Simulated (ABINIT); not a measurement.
CuO:

```
CELL_PARAMETERS angstrom
3.17953 0.00000 0.00000
-1.58977 2.75356 0.00000
0.00000 0.00000 4.43149
ATOMIC_POSITIONS crystal
Cu 0.00000 0.00000 0.00000
Cu 0.00000 0.00000 0.50000
O 0.33333 0.66667 0.25000
O 0.66667 0.33333 0.75000
```

Measurements of this composition are mostly on another form, of space group No. 15.

- Program: ABINIT 10.8.3 (patched build)
- Task: single point
- Functional: PBE
- Potentials or basis: JTH PAW PBE v2.0
- Cutoff: 707 eV
- k mesh: 10 × 10 × 6
- Occupations: fermi-dirac, width 0.05 eV
- Spin: no spin polarisation

On this cell: pressure 6.0 GPa; largest force under 0.003 eV/Å; band gap on the k mesh none (metal or under the smearing width).

The same run follows on a disturbed copy (atoms moved at random, drawn with an rms of 0.05 Å):

```
Cu O
1.0
     3.17953    0.00000    0.00000
    -1.58977    2.75356    0.00000
     0.00000    0.00000    4.43149
Cu O
2 2
Direct
  0.01436 0.01355 0.00438
  0.97942 0.99493 0.49380
  0.33283 0.66080 0.25024
  0.65334 0.31795 0.74586
```

**Question.** What changes?

**Answer.** The energy (extrapolated to zero smearing) moves by +7.6 meV/atom; pressure 6.5 GPa; largest force 1.074 eV/Å; band gap on the k mesh none (metal or under the smearing width).

Forces on the atoms (eV/Å):
```
Cu   0.112 -0.120 -1.062
Cu   0.008 -0.203  1.054
O   -0.088  0.150 -0.062
O   -0.031  0.173  0.069
```

Stress tensor (GPa, compression positive):
```
-9.70 -0.32 -0.40
-0.32 -8.62 -0.01
-0.40 -0.01 37.81
```

Caveats: the run has no spin polarisation; semilocal functionals often make such compounds metallic where correlation or magnetic order opens a gap, which also shifts bond lengths.

Of two timed runs behind this (PBE single point; inputs of 4 atoms), the shorter needed 39 s of wall time and the longer 3.9 min, on 4 MPI ranks of Arm Neoverse V1. Launch command: `mpirun --bind-to none -np 4 abinit run.abi > log 2>&1`. The hosts were shared with other jobs.
